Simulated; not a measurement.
Notes on Pa

```
Pa
1.0
     1.68631    2.92077    0.00000
    -1.68631    2.92077    0.00000
     0.00000    0.00000   10.92167
Pa
4
Direct
  0.00000 0.00000 0.00000
  0.00000 0.00000 0.50000
  0.33333 0.33333 0.75000
  0.66667 0.66667 0.25000
```

The numbers come from plane-wave PAW DFT: PBE, no spin polarisation, 420 eV, 11×11×3 Γ-centred k points, fermi-dirac occupations (width 0.1 eV). Nothing was relaxed.

- Stress: The pressure is -4.8 GPa (compression positive), so with the atoms held at these fractions the cell would first shrink. The principal stresses -6.5, -6.5, -1.4 GPa differ, so its shape would change too.
- Contacts: Pa–Pa at 3.35 Å: least valence density 0.16 e/Å³ and ELF 0.30 there. These are pseudo-fields; inside the PAW spheres they differ from the all-electron ones.
- Electronic structure: It is a metal, with about 9.3 states/eV a cell as the mean within 0.25 eV of the Fermi level, mostly Pa f (69 %) and Pa d (25 %).

Origin: a known structure type with other elements, at an estimated volume, so it need not be a known compound. Caveats: many states at the Fermi level without spin polarisation, so a magnetic state may lie lower.

The run behind this (4 atoms in its input) took 23 s (wall time) on one thread (processor not recorded). The program was a development build.
